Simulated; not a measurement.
## MgSc$_{2}$Br (Cmcm)

These are results of an electronic-structure code, DFT PBE, scalar-relativistic, plane waves, PAW, not measurements.

Cutoff 420 eV; k points 12×12×4 on the computed 8-atom cell (Γ-centred); Gaussian smearing, width 0.10 eV; no spin polarisation.

The structure is relaxed at this level of theory with its symmetry kept, and needn't be the ground state of this composition.

```cif
data_structure
_symmetry_space_group_name_H-M 'Cmcm'
_symmetry_Int_Tables_number 63
_cell_length_a 3.4958
_cell_length_b 11.5946
_cell_length_c 8.7611
_cell_angle_alpha 90.000
_cell_angle_beta 90.000
_cell_angle_gamma 90.000
_cell_volume 355.11
loop_
_atom_site_label
_atom_site_type_symbol
_atom_site_symmetry_multiplicity
_atom_site_Wyckoff_symbol
_atom_site_fract_x
_atom_site_fract_y
_atom_site_fract_z
_atom_site_occupancy
Mg1 Mg 4 c 0.50000 0.04348 0.25000 1
Sc1 Sc 8 f 0.50000 0.36576 0.47033 1
Br1 Br 4 c 0.00000 0.27576 0.25000 1
```

(1) Formation energy from the elements' standard states (uncorrected)?

(2) Kohn–Sham band gap?

(3) Density of states at the Fermi level?

(4) Orbital (Löwdin) character within 0.5 eV of the Fermi level?

(5) Bader charge by site (e)?

## Answers

(1) -0.367 eV/atom.

(2) none (metal).

(3) 4.1 states/eV per cell.

(4) Sc 3d 79 %, unprojected 11 %.

(5) Mg (2 in the cell) -0.02, Sc (4 in the cell) 0.60, Br (2 in the cell) -1.19.

Another cell of MgSc2Br relaxed alike, in P-3m1, lies 28 meV/atom lower, so this cell isn't the stable form at this level.

The cell was found from a structure generator's guess, not taken from experiment. Löwdin shares on free-atom orbitals overweight diffuse shells.

Wall-clock times, where recorded: PBE cell relaxation (2 runs, 4 to 8 atoms), 3 to 8.9 min each; PBE single point (8 atoms), 8.3 min. They ran on one thread of Arm Neoverse N1. Launch command: `dft run input.yaml --threads 1 --pin off --max-ram 2560MiB --backend cpu --events-out ev --progress --plain --runs-dir out`. This isn't a like-for-like benchmark. The hosts were shared with other jobs. The program was a development build.
